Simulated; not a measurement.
# Spin–orbit splittings in CdO

```yaml
crystal:
  lattice:
    - [2.93253, 0.00000, 0.00000]
    - [0.00000, 2.93253, 0.00000]
    - [0.00000, 0.00000, 2.93253]
  atoms:
    - { symbol: Cd, position: [0.00000, 0.00000, 0.00000] }
    - { symbol: O, position: [0.50000, 0.50000, 0.50000] }
```

Atom numbers follow the list: Cd1, O2.

The cell was built from the CsCl type and relaxed in the same program, and has space group Pm-3m; it needn't be a known or the stable phase.

Methods: DFT, PBE, all-electron LAPW, scalar-relativistic; DFT, PBE, all-electron LAPW, Dirac equation with spin-orbit coupling.

Numerical set-up: a Γ-centred 13×13×13 k mesh, Fermi–Dirac smearing of 0.03 eV, basis error target 0.25 meV/atom, no spin polarisation.

Levels between -6 and 4 eV, each run counted from its own valence-band top where it has a gap, else its Fermi level. Scalar levels are listed once for both spins; with the coupling every spinor state is counted. Levels near the edges of the range can cross them.

**Question.** At Γ (0.000, 0.000, 0.000) the scalar-relativistic levels are -1.60, -1.06 (×3). What are they with spin–orbit coupling?

**Answer.** -1.60 (×2), -1.11 (×2), -1.04 (×4).

**Question.** At M (0.500, 0.500, 0.000) the scalar-relativistic levels are -3.73 (×2), -0.36, 3.17. What are they with spin–orbit coupling?

**Answer.** -3.78 (×2), -3.70 (×2), -0.36 (×2), 3.17 (×2).

**Question.** At X (0.000, 0.500, 0.000) the scalar-relativistic levels are -4.36, -0.03 (×2). What are they with spin–orbit coupling?

**Answer.** -4.35 (×2), -0.05 (×2), 0.00 (×2).

Cost: of two timed runs behind this (inputs of 2 atoms), the shorter needed 24 s of wall time and the longer 3.1 min, on one thread of Arm Neoverse V1 or Arm Neoverse V2. Launch command: `dft run input.yaml --threads 1 --pin off --max-ram 2048MiB --backend cpu --events-out ev --progress --plain --runs-dir out`. The hosts were shared, so the times are rough. The program was a development build.
